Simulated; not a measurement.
**Calculated 181Ta nuclear quadrupole resonance for TaNO under strain**

Cell: an entry of the Crystallography Open Database (COD), relaxed with PBE at fixed cell and then changed (z stretched by 3 %).

```cif
data_structure
_symmetry_space_group_name_H-M 'P 1'
_symmetry_Int_Tables_number 1
_cell_length_a 4.9900
_cell_length_b 5.0500
_cell_length_c 5.3515
_cell_angle_alpha 90.000
_cell_angle_beta 99.520
_cell_angle_gamma 90.000
_cell_volume 133.00
loop_
_atom_site_label
_atom_site_type_symbol
_atom_site_fract_x
_atom_site_fract_y
_atom_site_fract_z
_atom_site_occupancy
Ta1 Ta 0.29376 0.04566 0.21589 1
Ta2 Ta 0.70624 0.54566 0.28411 1
Ta3 Ta 0.70624 0.95434 0.78411 1
Ta4 Ta 0.29376 0.45434 0.71589 1
N5 N 0.44285 0.75589 0.47979 1
N6 N 0.55715 0.25589 0.02021 1
N7 N 0.55715 0.24411 0.52021 1
N8 N 0.44285 0.74411 0.97979 1
O9 O 0.06210 0.32583 0.34671 1
O10 O 0.93790 0.82583 0.15329 1
O11 O 0.93790 0.67417 0.65329 1
O12 O 0.06210 0.17417 0.84671 1
```

Sites (sets of like atoms) are named by element and the number of their first atom in this list.

The numbers come from a DFT calculation (PBE, plane waves and PAW (field gradients read without the response of the frozen cores, which leaves them typically 4 to 6 % off), scalar-relativistic, 420 eV cutoff, Γ-centred 4×4×4 k-points, Fermi–Dirac smearing 0.02 eV).

181Ta: I = 7/2, Q = 3170 mb (year-2017 value). Static lattice, zero field.

Problem. At which frequencies do the 181Ta NQR lines lie?

Solution. For I = 7/2 and η = 0 the lines are |C_Q|/14 times 1, 2 and 3; η shifts the lowest up most.

| site | atoms | V_zz (10²¹ V/m²) | C_Q (MHz) | η | line frequencies (MHz) |
| --- | --- | --- | --- | --- | --- |
| Ta | 1, 2, 3, 4 | -12.93 | -991 | 0.12 | 74.4, 140.5, 212.0 |

Without spin–orbit coupling the gradients at and beside Ta can be off by some per cent, at some sites by more. At this changed cell the PBE pressure is -6 GPa.

Hardware: 1 thread of Intel Xeon Platinum 8375C CPU @ 2.90GHz (Ice Lake) (x86_64; 8 cores open to the job, memory cap 3.0 GiB, no GPU), a shared host with a load of 0.7 a core. Wall time 14 s, CPU time 14 s, peak memory 0.55 GiB.
